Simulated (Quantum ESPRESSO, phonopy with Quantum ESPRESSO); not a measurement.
# Grüneisen parameters and expansion of ZnSe (F-43m), part 2 of 3

Which modes of ZnSe drive its thermal expansion?

Quantum ESPRESSO 7.5; DFT LDA, scalar-relativistic, plane waves, GBRV ultrasoft pseudopotentials.

So far. Step 13 (Ground state at this cell, V/V0 0.985): The run ends at a pressure of 1.19 GPa. Step 14 (Zone-centre response): The Born charges sum to zero within 0.054 e; the rest is removed before use. Acoustic frequencies in this log differ from zero by the error of the sum rule, which ph.x does not impose.

### Step 15. A displaced supercell

System of this step: ZnSe. It takes space group Cm (No. 8, monoclinic). The conventional cell has a = 13.558 Å, b = 7.828 Å, c = 7.828 Å, α = 90.00°, β = 125.26°, γ = 90.00°. Nearest to Zn lie 4 Se at 2.38 to 2.41 Å. Nearest to Zn lie 4 Se at 2.40 Å. Zn has 4 Se at 2.40 Å nearest. Farther neighbours and most contacts between anions are not listed.

disp-00001.in

```
&CONTROL
  calculation = 'scf'
  prefix      = 'x'
  outdir      = './tmp'
  pseudo_dir  = './pseudo'
  tprnfor     = .true.
  disk_io     = 'none'
/
&SYSTEM
  ibrav       = 0
  nat         = 16
  ntyp        = 2
  ecutwfc     = 45.0
  ecutrho     = 270.0
  occupations = 'fixed'
  nbnd        = 106
/
&ELECTRONS
  conv_thr         = 1.0d-11
  mixing_beta      = 0.7
  electron_maxstep = 100
/
ATOMIC_SPECIES
 Zn     65.3800  Zn.upf
 Se     78.9710  Se.upf
CELL_PARAMETERS angstrom
     0.000000000    5.535209148    5.535209148
     5.535209148    0.000000000    5.535209148
     5.535209148    5.535209148    0.000000000
ATOMIC_POSITIONS crystal
 Zn     0.002554942   0.000000000   0.000000000
 Zn     0.500000000   0.000000000   0.000000000
 Zn     0.000000000   0.500000000   0.000000000
 Zn     0.500000000   0.500000000   0.000000000
 Zn     0.000000000   0.000000000   0.500000000
 Zn     0.500000000   0.000000000   0.500000000
 Zn     0.000000000   0.500000000   0.500000000
 Zn     0.500000000   0.500000000   0.500000000
 Se     0.125000000   0.125000000   0.125000000
 Se     0.625000000   0.125000000   0.125000000
 Se     0.125000000   0.625000000   0.125000000
 Se     0.625000000   0.625000000   0.125000000
 Se     0.125000000   0.125000000   0.625000000
 Se     0.625000000   0.125000000   0.625000000
 Se     0.125000000   0.625000000   0.625000000
 Se     0.625000000   0.625000000   0.625000000
K_POINTS automatic
 3 3 3 0 0 0
```

Command:

```console
$ OMP_NUM_THREADS=1 mpirun -n 4 pw.x -nk 4 -in disp-00001.in > disp-00001.out
```

Run time: 3.2 min. Hardware: 4 MPI ranks of Arm Neoverse V1, shared host.

### Step 16. Lattice dynamics at this volume, V/V0 0.985

This step: DFT LDA, scalar-relativistic, plane waves, GBRV ultrasoft pseudopotentials (phonopy with Quantum ESPRESSO 4.10.0 / 7.5).

The job ended after 3.5 min (8 threads).

No mode is imaginary beyond numerical noise along the path. The highest zone-centre mode (no LO–TO term) moved by +2.6 % for a volume change of -1.5 %.

The time given is that of the 2 pw.x runs on displaced cells behind this step.

### Step 17. Self-consistent run, V/V0 1.03

This step: DFT LDA, scalar-relativistic, plane waves, GBRV ultrasoft pseudopotentials (Quantum ESPRESSO 7.5).

System of this step: ZnSe. The structure is cubic, space group F-43m (No. 216). Conventional cell: a = 5.618 Å, b = 5.618 Å, c = 5.618 Å, α = 90.00°, β = 90.00°, γ = 90.00°. Zn has 4 Se at 2.43 Å nearest. Nearest to Se lie 4 Zn at 2.43 Å. Farther neighbours and most contacts between anions are not listed.

scf.in

```
&CONTROL
  calculation = 'scf'
  prefix      = 'x'
  outdir      = './tmp'
  pseudo_dir  = './pseudo'
  tprnfor     = .true.
  tstress     = .true.
/
&SYSTEM
  ibrav       = 0
  nat         = 2
  ntyp        = 2
  ecutwfc     = 45.0
  ecutrho     = 270.0
  occupations = 'fixed'
  nbnd        = 15
/
&ELECTRONS
  conv_thr         = 1.0d-12
  mixing_beta      = 0.7
  electron_maxstep = 100
/
ATOMIC_SPECIES
 Zn     65.3800  Zn.upf
 Se     78.9710  Se.upf
CELL_PARAMETERS angstrom
     0.000000000    2.809124825    2.809124825
     2.809124825    0.000000000    2.809124825
     2.809124825    2.809124825    0.000000000
ATOMIC_POSITIONS crystal
 Zn     0.000000000   0.000000000   0.000000000
 Se     0.250000000   0.250000000   0.250000000
K_POINTS automatic
 8 8 8 0 0 0
```

Command:

```console
$ OMP_NUM_THREADS=1 mpirun -n 8 pw.x -nk 8 -in scf.in > scf.out
```

Wall time 5 s (8 MPI ranks); 39 s of CPU time.

The run ends at a pressure of -1.96 GPa.

### Step 18. Zone-centre response

ph.in

```
phonons
&INPUTPH
  prefix = 'x'
  outdir = './tmp'
  fildyn = 'x.dyn'
  tr2_ph = 1.0d-18
  epsil  = .true.
/
0.000000000 0.000000000 0.000000000
```

scf.in is that of step 17.

Command:

```console
$ OMP_NUM_THREADS=1 mpirun -n 8 ph.x -nk 8 -in ph.in > ph.out
```

Elapsed: 1.8 min, on 8 MPI ranks.

ε∞:

```
8.69 0.00 0.00
0.00 8.69 0.00
0.00 0.00 8.69
```

The Born charges sum to zero within 0.057 e; the rest is removed before use. Acoustic frequencies in this log differ from zero by the error of the sum rule, which ph.x does not impose.

### Step 19. A displaced supercell

System of this step: ZnSe. Symmetry: Cm, No. 8, monoclinic system. The conventional cell has a = 13.762 Å, b = 7.945 Å, c = 7.945 Å, α = 90.00°, β = 125.26°, γ = 90.00°. Zn has 4 Se at 2.42 to 2.45 Å nearest. Nearest to Zn lie 4 Se at 2.43 Å. Zn has 4 Se at 2.43 Å nearest. Farther neighbours and most contacts between anions are not listed.

disp-00001.in: that of step 15 with these lines changed.

```diff
@@ -26,7 +26,7 @@
 CELL_PARAMETERS angstrom
-     0.000000000    5.535209148    5.535209148
-     5.535209148    0.000000000    5.535209148
-     5.535209148    5.535209148    0.000000000
+     0.000000000    5.618249650    5.618249650
+     5.618249650    0.000000000    5.618249650
+     5.618249650    5.618249650    0.000000000
 ATOMIC_POSITIONS crystal
- Zn     0.002554942   0.000000000   0.000000000
+ Zn     0.002517178   0.000000000   0.000000000
  Zn     0.500000000   0.000000000   0.000000000
```

Command:

```console
$ OMP_NUM_THREADS=1 mpirun -n 4 pw.x -nk 4 -in disp-00001.in > disp-00001.out
```

Run time: 4.4 min. Hardware: 4 MPI ranks.

### Step 20. Lattice dynamics at this volume, V/V0 1.03

This step: DFT LDA, scalar-relativistic, plane waves, GBRV ultrasoft pseudopotentials (phonopy with Quantum ESPRESSO 4.10.0 / 7.5).

Wall time 4.5 min (8 threads).

Phonopy, LO-TO term from ph.x's tensors. The phonon branches at the labelled points (cm⁻¹):

```
    point  branch 1  branch 2  branch 3  branch 4  branch 5  branch 6
        Γ         0         0         0       209       209       242
  halfway        53        53       117       210       210       233
        X        72        72       193       200       212       212
  halfway        71        84       188       194       212       217
        U        68       106       173       190       211       223
jump to K        68       106       173       190       211       223
  halfway        45        76       116       210       214       225
        Γ         0         0         0       209       209       242
  halfway        40        40       112       209       209       232
        L        55        55       172       210       210       211
  halfway        65        96       164       198       211       221
        W        85       104       174       182       217       221
  halfway        78        87       186       187       215       218
        X        72        72       193       200       212       212
```

No mode is imaginary beyond numerical noise along the path. The highest zone-centre mode (no LO–TO term) moved by -4.9 % for a volume change of +3.0 %.

The time given is that of the 2 pw.x runs on displaced cells behind this step.

### Step 21. Ground state at this cell, V/V0 0.97

This step: DFT LDA, scalar-relativistic, plane waves, GBRV ultrasoft pseudopotentials (Quantum ESPRESSO 7.5).

System of this step: ZnSe. Symmetry: F-43m, No. 216, cubic system. The conventional cell has a = 5.507 Å, b = 5.507 Å, c = 5.507 Å, α = 90.00°, β = 90.00°, γ = 90.00°. Zn has 4 Se at 2.38 Å nearest. Se has 4 Zn at 2.38 Å nearest. Farther neighbours and most contacts between anions are not listed.

scf.in: that of step 18 with these lines changed.

```diff
@@ -26,5 +26,5 @@
 CELL_PARAMETERS angstrom
-     0.000000000    2.809124825    2.809124825
-     2.809124825    0.000000000    2.809124825
-     2.809124825    2.809124825    0.000000000
+     0.000000000    2.753483897    2.753483897
+     2.753483897    0.000000000    2.753483897
+     2.753483897    2.753483897    0.000000000
 ATOMIC_POSITIONS crystal
```

Command:

```console
$ OMP_NUM_THREADS=1 mpirun -n 8 pw.x -nk 8 -in scf.in > scf.out
```

It took 3.2 s on 8 MPI ranks.

The run ends at a pressure of 2.43 GPa.

### Step 22. Zone-centre response

ph.in is that of step 18.

scf.in is that of step 21.

Command:

```console
$ OMP_NUM_THREADS=1 mpirun -n 8 ph.x -nk 8 -in ph.in > ph.out
```

Elapsed: 68 s, on 8 MPI ranks.

ε∞:

```
8.12 0.00 0.00
0.00 8.12 0.00
0.00 0.00 8.12
```

The Born charges sum to zero within 0.054 e; the rest is removed before use. Acoustic frequencies in this log differ from zero by the error of the sum rule, which ph.x does not impose.

### Step 23. Forces on a displaced cell

System of this step: ZnSe. The structure is monoclinic, space group Cm (No. 8). The conventional cell has a = 13.489 Å, b = 7.788 Å, c = 7.788 Å, α = 90.00°, β = 125.26°, γ = 90.00°. Zn has 4 Se at 2.37 to 2.40 Å nearest. Nearest to Zn lie 4 Se at 2.38 Å. Zn has 4 Se at 2.38 Å nearest. Nearest to Zn lie 4 Se at 2.38 Å. Farther neighbours and most contacts between anions are not listed.

disp-00001.in: that of step 19 with these lines changed.

```diff
@@ -26,7 +26,7 @@
 CELL_PARAMETERS angstrom
-     0.000000000    5.618249650    5.618249650
-     5.618249650    0.000000000    5.618249650
-     5.618249650    5.618249650    0.000000000
+     0.000000000    5.506967794    5.506967794
+     5.506967794    0.000000000    5.506967794
+     5.506967794    5.506967794    0.000000000
 ATOMIC_POSITIONS crystal
- Zn     0.002517178   0.000000000   0.000000000
+ Zn     0.002568044   0.000000000   0.000000000
  Zn     0.500000000   0.000000000   0.000000000
```

Command:

```console
$ OMP_NUM_THREADS=1 mpirun -n 4 pw.x -nk 4 -in disp-00001.in > disp-00001.out
```

Elapsed: 3.3 min, on 4 MPI ranks; 13 min of CPU time.

### Step 24. Lattice dynamics at this volume, V/V0 0.97

This step: DFT LDA, scalar-relativistic, plane waves, GBRV ultrasoft pseudopotentials (phonopy with Quantum ESPRESSO 4.10.0 / 7.5).

The job ended after 3.3 min (8 threads; 26 min of CPU time).

Phonopy, LO-TO term from ph.x's tensors. Phonon branches along the path, in cm⁻¹:

```
    point  branch 1  branch 2  branch 3  branch 4  branch 5  branch 6
        Γ         0         0         0       231       231       263
  halfway        47        47       125       235       235       252
        X        64        64       210       214       239       239
  halfway        64        79       204       210       239       244
        U        61       102       187       208       238       250
jump to K        61       102       187       208       238       250
  halfway        40        75       123       234       239       245
        Γ         0         0         0       231       231       263
  halfway        35        35       118       233       233       253
        L        50        50       178       235       235       235
  halfway        59        93       173       218       237       247
        W        81        99       190       198       244       248
  halfway        73        82       202       203       242       244
        X        64        64       210       214       239       239
```

No mode is imaginary beyond numerical noise along the path. The highest zone-centre mode (no LO–TO term) moved by +5.2 % for a volume change of -3.0 %.

The time given is that of the 2 pw.x runs on displaced cells behind this step.

### Step 25. Self-consistent run, V/V0 1.045

This step: DFT LDA, scalar-relativistic, plane waves, GBRV ultrasoft pseudopotentials (Quantum ESPRESSO 7.5).

System of this step: ZnSe. The structure is cubic, space group F-43m (No. 216). Conventional cell: a = 5.645 Å, b = 5.645 Å, c = 5.645 Å, α = 90.00°, β = 90.00°, γ = 90.00°. Nearest to Zn lie 4 Se at 2.44 Å. Nearest to Se lie 4 Zn at 2.44 Å. Farther neighbours and most contacts between anions are not listed.

scf.in: that of step 22 with these lines changed.

```diff
@@ -26,5 +26,5 @@
 CELL_PARAMETERS angstrom
-     0.000000000    2.753483897    2.753483897
-     2.753483897    0.000000000    2.753483897
-     2.753483897    2.753483897    0.000000000
+     0.000000000    2.822695687    2.822695687
+     2.822695687    0.000000000    2.822695687
+     2.822695687    2.822695687    0.000000000
 ATOMIC_POSITIONS crystal
```

Command:

```console
$ OMP_NUM_THREADS=1 mpirun -n 8 pw.x -nk 8 -in scf.in > scf.out
```

Wall time 4.7 s (8 MPI ranks).

The run ends at a pressure of -2.85 GPa.

### Step 26. Born charges and dielectric tensor

ph.in is that of step 22.

scf.in is that of step 25.

Command:

```console
$ OMP_NUM_THREADS=1 mpirun -n 8 ph.x -nk 8 -in ph.in > ph.out
```

It took 1.8 min on 8 MPI ranks.

The Born charges sum to zero within 0.059 e; the rest is removed before use. Acoustic frequencies in this log differ from zero by the error of the sum rule, which ph.x does not impose.

### Step 27. A displaced supercell

System of this step: ZnSe. The structure is monoclinic, space group Cm (No. 8). Conventional cell: a = 13.828 Å, b = 7.984 Å, c = 7.984 Å, α = 90.00°, β = 125.26°, γ = 90.00°. Nearest to Zn lie 4 Se at 2.43 to 2.46 Å. Zn has 4 Se at 2.44 Å nearest. Nearest to Zn lie 4 Se at 2.44 Å. Nearest to Zn lie 4 Se at 2.44 Å. Farther neighbours and most contacts between anions are not listed.

disp-00001.in: that of step 23 with these lines changed.

```diff
@@ -26,7 +26,7 @@
 CELL_PARAMETERS angstrom
-     0.000000000    5.506967794    5.506967794
-     5.506967794    0.000000000    5.506967794
-     5.506967794    5.506967794    0.000000000
+     0.000000000    5.645391374    5.645391374
+     5.645391374    0.000000000    5.645391374
+     5.645391374    5.645391374    0.000000000
 ATOMIC_POSITIONS crystal
- Zn     0.002568044   0.000000000   0.000000000
+ Zn     0.002505076   0.000000000   0.000000000
  Zn     0.500000000   0.000000000   0.000000000
```

Command:

```console
$ OMP_NUM_THREADS=1 mpirun -n 4 pw.x -nk 4 -in disp-00001.in > disp-00001.out
```

It took 4.7 min on 4 MPI ranks; 19 min of CPU time.

### Step 28. Lattice dynamics at this volume, V/V0 1.045

This step: DFT LDA, scalar-relativistic, plane waves, GBRV ultrasoft pseudopotentials (phonopy with Quantum ESPRESSO 4.10.0 / 7.5).

Run time: 4.7 min. Hardware: 8 threads; 37 min of CPU time.

No mode is imaginary beyond numerical noise along the path. The highest zone-centre mode (no LO–TO term) moved by -7.3 % for a volume change of +4.5 %.

The time given is that of the 2 pw.x runs on displaced cells behind this step.

### Step 29. Ground state at this cell, V/V0 1.06

This step: DFT LDA, scalar-relativistic, plane waves, GBRV ultrasoft pseudopotentials (Quantum ESPRESSO 7.5).

System of this step: ZnSe. Symmetry: F-43m, No. 216, cubic system. The conventional cell has a = 5.672 Å, b = 5.672 Å, c = 5.672 Å, α = 90.00°, β = 90.00°, γ = 90.00°. Zn has 4 Se at 2.46 Å nearest. Nearest to Se lie 4 Zn at 2.46 Å. Farther neighbours and most contacts between anions are not listed.

scf.in: that of step 26 with these lines changed.

```diff
@@ -26,5 +26,5 @@
 CELL_PARAMETERS angstrom
-     0.000000000    2.822695687    2.822695687
-     2.822695687    0.000000000    2.822695687
-     2.822695687    2.822695687    0.000000000
+     0.000000000    2.836137298    2.836137298
+     2.836137298    0.000000000    2.836137298
+     2.836137298    2.836137298    0.000000000
 ATOMIC_POSITIONS crystal
```

Command:

```console
$ OMP_NUM_THREADS=1 mpirun -n 8 pw.x -nk 8 -in scf.in > scf.out
```

Wall time 4.7 s (8 MPI ranks); 36 s of CPU time.

The run ends at a pressure of -3.67 GPa.

### Step 30. Zone-centre response

ph.in is that of step 26.

scf.in is that of step 29.

Command:

```console
$ OMP_NUM_THREADS=1 mpirun -n 8 ph.x -nk 8 -in ph.in > ph.out
```

The job ended after 1.8 min (8 MPI ranks).

The Born charges sum to zero within 0.060 e; the rest is removed before use. Acoustic frequencies in this log differ from zero by the error of the sum rule, which ph.x does not impose.

### Step 31. A displaced supercell

System of this step: ZnSe. Symmetry: Cm, No. 8, monoclinic system. Conventional cell: a = 13.894 Å, b = 8.022 Å, c = 8.022 Å, α = 90.00°, β = 125.26°, γ = 90.00°. Nearest to Zn lie 4 Se at 2.44 to 2.47 Å. Nearest to Zn lie 4 Se at 2.46 Å. Zn has 4 Se at 2.46 Å nearest. Nearest to Zn lie 4 Se at 2.46 Å. Farther neighbours and most contacts between anions are not listed.

disp-00001.in: that of step 27 with these lines changed.

```diff
@@ -26,7 +26,7 @@
 CELL_PARAMETERS angstrom
-     0.000000000    5.645391374    5.645391374
-     5.645391374    0.000000000    5.645391374
-     5.645391374    5.645391374    0.000000000
+     0.000000000    5.672274596    5.672274596
+     5.672274596    0.000000000    5.672274596
+     5.672274596    5.672274596    0.000000000
 ATOMIC_POSITIONS crystal
- Zn     0.002505076   0.000000000   0.000000000
+ Zn     0.002493204   0.000000000   0.000000000
  Zn     0.500000000   0.000000000   0.000000000
```

Command:

```console
$ OMP_NUM_THREADS=1 mpirun -n 4 pw.x -nk 4 -in disp-00001.in > disp-00001.out
```

The job ended after 4.5 min (4 MPI ranks; 18 min of CPU time).

### Step 32. Lattice dynamics at this volume, V/V0 1.06

This step: DFT LDA, scalar-relativistic, plane waves, GBRV ultrasoft pseudopotentials (phonopy with Quantum ESPRESSO 4.10.0 / 7.5).

Wall time 4.8 min (8 threads).

No mode is imaginary beyond numerical noise along the path. The highest zone-centre mode (no LO–TO term) moved by -9.6 % for a volume change of +6.0 %.

The time given is that of the 2 pw.x runs on displaced cells behind this step.

[end of part 2 of 3]

[Logs are printed without paths, hosts, clocks, repeated set-up lines and the standing remarks that a program may print on its own settings, such as how far it seeks lower states.]

[Hosts, paths, dates, database ids (printed as entryN), source tags and the programs' standing remarks are cut or masked in the printed files.]

[A step with changed settings may run another functional than the one named; its input shows which.]

[Of the runs on displaced cells, only some may be shown.]
